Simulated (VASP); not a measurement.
# KCl (Fm-3m) in VASP: single point with PBE

Aim: the single point of KCl with PBE.

All numbers are computed with VASP 6.6.1; they aren't measurements. Logs are shortened: lines on timing, memory, paths and dates and some standing lists are left out, and cuts for length are marked.

**Measured values to compare with.**

A printed reference work, monograph reports, for a bulk crystal of KCl: band gap 8.68 eV.

The runs below are set against these values where they give the same quantity.

### Step 1. The cell of the first run

It takes space group Fm-3m (No. 225, cubic). The conventional cell has a = 6.378 Å, b = 6.378 Å, c = 6.378 Å, α = 90.00°, β = 90.00°, γ = 90.00°. Within 4.2 Å of K (site symmetry m-3m) lie 6 Cl at 3.19 Å. Within 4.2 Å of Cl (site symmetry m-3m) lie 6 K at 3.19 Å.

### Step 2. Single point, PBE

Input file INCAR:

```
SYSTEM = KCl
PREC = Accurate
ENCUT = 500
EDIFF = 1E-6
ISMEAR = -1
SIGMA = 0.1
LREAL = .FALSE.
LASPH = .TRUE.
NELM = 120
ALGO = Normal
ISIF = 2
LWAVE = .FALSE.
LCHARG = .TRUE.
GGA = PE
LELF = .TRUE.
LVHAR = .TRUE.
NBANDS = 15
GGA_COMPAT = .FALSE.
```

Input file KPOINTS:

```
Automatic mesh
0
G
  6 6 6
  0 0 0
```

Input file POSCAR:

```
KCl
1.0
    0.0000000000      3.1891785898      3.1891785898
    3.1891785898      0.0000000000      3.1891785898
    3.1891785898      3.1891785898      0.0000000000
K Cl
1 1
Direct
    0.0000000000      0.0000000000      0.0000000000
    0.5000000000      0.5000000000      0.5000000000
```

Potentials or basis: VASP PAW PBE potentials, release 64 (K_sv, Cl).

On the command line:

```console
$ cat potpaw_PBE.64/K_sv/POTCAR potpaw_PBE.64/Cl/POTCAR > POTCAR
$ mpirun -np 1 vasp_std > vasp.out
```

OUTCAR:

```text
SYSTEM = KCl
   PREC = Accurate
   ENCUT = 500
   EDIFF = 1E-6
   ISMEAR = -1
   LREAL = .FALSE.
   LASPH = .TRUE.
   NELM = 120
   ISIF = 2
   GGA = PE

 ion  position               nearest neighbor table
   1  0.000  0.000  0.000-   2 3.19   2 3.19   2 3.19   2 3.19   2 3.19   2 3.19
   2  0.500  0.500  0.500-   1 3.19   1 3.19   1 3.19   1 3.19   1 3.19   1 3.19

  LATTYP: Found a face centered cubic cell.
 ALAT       =     6.3783571796

  Lattice vectors:

 A1 = (   0.0000000000,   3.1891785898,   3.1891785898)
 A2 = (   3.1891785898,   0.0000000000,   3.1891785898)
 A3 = (   3.1891785898,   3.1891785898,   0.0000000000)

Analysis of symmetry for initial positions (statically):
=====================================================================
 Subroutine PRICEL returns:
 Original cell was already a primitive cell.

 Routine SETGRP: Setting up the symmetry group for a
 face centered cubic supercell.

 Subroutine GETGRP returns: Found 48 space group operations
 (whereof 48 operations were pure point group operations)
 out of a pool of 48 trial point group operations.

The static configuration has the point symmetry O_h .

Analysis of symmetry for dynamics (positions and initial velocities):
=====================================================================
 Subroutine PRICEL returns:
 Original cell was already a primitive cell.

 Routine SETGRP: Setting up the symmetry group for a
 face centered cubic supercell.

 Subroutine GETGRP returns: Found 48 space group operations
 (whereof 48 operations were pure point group operations)
 out of a pool of 48 trial point group operations.

The dynamic configuration has the point symmetry O_h .

 Subroutine INISYM returns: Found 48 space group operations
 (whereof 48 operations are pure point group operations),
 and found     1 'primitive' translations

----------------------------------------------------------------------------------------

                                     Primitive cell

  volume of cell :      64.8734

  direct lattice vectors                    reciprocal lattice vectors
     0.000000000  3.189178590  3.189178590    -0.156780182  0.156780182  0.156780182
     3.189178590  0.000000000  3.189178590     0.156780182 -0.156780182  0.156780182
     3.189178590  3.189178590  0.000000000     0.156780182  0.156780182 -0.156780182

  length of vectors
     4.510179615  4.510179615  4.510179615     0.271551241  0.271551241  0.271551241

  position of ions in fractional coordinates (direct lattice)
[... 79 lines left out ...]
   TEBEG  =    0.0;   TEEND  =   0.0 temperature during run
   PSTRESS=    0.0 pullay stress
   NELECT =      16.0000    total number of electrons
   NUPDOWN=      -1.0000    fix difference up-down
   EMIN   =  10.00;   EMAX   =-10.00  energy-range for DOS
   EFERMI =   0.00;   METHOD = LEGACY
   ISMEAR =    -1;   SIGMA  =   0.10  broadening in eV -4-tet -1-fermi 0-gaus
   EFERMI_NEDOS =   21; number of points for ismear=-14 and -15
   IALGO  =     38    algorithm
   IMIX   =      4    mixing-type and parameters
     AMIX     =   0.40;   BMIX     =  1.00
     AMIX_MAG =   1.60;   BMIX_MAG =  1.00
  volume/ion in A,a.u.               =      32.44       218.89
  Fermi-wavevector in a.u.,A,eV,Ry     =   1.026658  1.940103 14.340916  1.054028
  Thomas-Fermi vector in A             =   2.160563
   LORBIT       =      0    0 simple, 1 ext, 2 COOP (PROOUT), +10 PAW based schemes
   GGA     = PE    functional components
   LHFCALC =     F    Hartree Fock is set to
   AEXX    =    0.0000 exact exchange contribution
   IVDW    =     0    specifies the selected vdW correction
   LEPSILON=     F    determine dielectric tensor
   LRPA    =     F    only Hartree local field effects (RPA)
 non-spin polarized calculation
  energy-cutoff  :      500.00
  volume of cell :       64.87
 maximum number of plane-waves:      1676
 NGX is ok and might be reduce to    36

 number of electron      15.9999998 magnetization

 Free energy of the ion-electron system (eV)
  ---------------------------------------------------
  ext. energy  EPLUGINS =         0.00000000
  ---------------------------------------------------
  free energy    TOTEN  =        -6.81075942 eV

  energy without entropy =       -6.81075942  energy(sigma->0) =       -6.81075942

 E-fermi :   0.2996     XC(G=0):  -7.3754

 val. band max:       -1.9978456597   @ k =   0.0000   0.0000   0.0000
 cond. band min:       3.0520008248   @ k =   0.0000   0.0000   0.0000
 fundamental gap:      5.0498464844
 Fermi energy:         0.2996380219

 k-point     1 :       0.0000    0.0000    0.0000
  band No.  band energies     occupation
      1     -29.2968      2.00000
      2     -14.0720      2.00000
      3     -12.7565      2.00000
      4     -12.7565      2.00000
      5     -12.7565      2.00000
      6      -1.9978      2.00000
      7      -1.9978      2.00000
      8      -1.9978      2.00000
      9       3.0520      0.00000
     10       6.3568      0.00000
     11       6.3568      0.00000
     12       6.3568      0.00000
     13       7.2113      0.00000
     14       7.2113      0.00000
[... 257 lines left out ...]
      2     -14.0491      2.00000
      3     -12.8586      2.00000
      4     -12.8221      2.00000
      5     -12.7058      2.00000
      6      -2.5445      2.00000
      7      -2.3906      2.00000
      8      -2.3399      2.00000
      9       5.2438      0.00000
     10       6.8037      0.00000
     11       6.8851      0.00000
     12       8.0006      0.00000
     13       8.8125      0.00000
     14       9.5464      0.00000
     15      10.0694      0.00000

------------------------ aborting loop because EDIFF is reached ----------------------------------------

  FORCE on cell =-STRESS in cart. coord.  units (eV):
  Direction    XX          YY          ZZ          XY          YZ          ZX
  --------------------------------------------------------------------------------------
  -------------------------------------------------------------------------------------
  Total        0.0138631      0.0138631      0.0138631     -0.0000000     -0.0000000     -0.0000000
  in kB        0.3423769      0.3423769      0.3423769     -0.0000000     -0.0000000     -0.0000000
  external PRESSURE =       0.3423769 kB  Pullay stress =       0.0000000 kB

 VOLUME and BASIS-vectors are now :
 -----------------------------------------------------------------------------
  energy-cutoff  :      500.00
  volume of cell :       64.87
      direct lattice vectors                 reciprocal lattice vectors
     0.000000000  3.189178590  3.189178590    -0.156780182  0.156780182  0.156780182
     3.189178590  0.000000000  3.189178590     0.156780182 -0.156780182  0.156780182
     3.189178590  3.189178590  0.000000000     0.156780182  0.156780182 -0.156780182

 POSITION                                       TOTAL-FORCE (eV/Angst)
 -----------------------------------------------------------------------------------
      0.00000      0.00000      0.00000         0.000000     -0.000000      0.000000
      3.18918      3.18918      3.18918        -0.000000      0.000000     -0.000000
 -----------------------------------------------------------------------------------
    total drift:                                0.000000      0.000000      0.000000

  FREE ENERGIE OF THE ION-ELECTRON SYSTEM (eV)
  ---------------------------------------------------
  free  energy   TOTEN  =        -6.8107594213 eV

  energy  without entropy=       -6.8107594212  energy(sigma->0) =       -6.81075942
```

Run time: 34 s. Hardware: 1 thread of Intel Xeon 8481C, shared host; peak memory 0.2 GiB.

Results:

* Free energy: -6.8108 eV
* Pressure: 0.0 GPa
* Band gap on the k mesh: 5.05 eV

### Step 3. Against experiment

Step 2. A measured gap of KCl is 8.68 eV (a printed reference work, monograph); the calculated 5.05 eV misses it by -3.63 eV. The value is that of PBE, without temperature or zero-point motion. Semilocal functionals fall short of measured gaps as a rule.
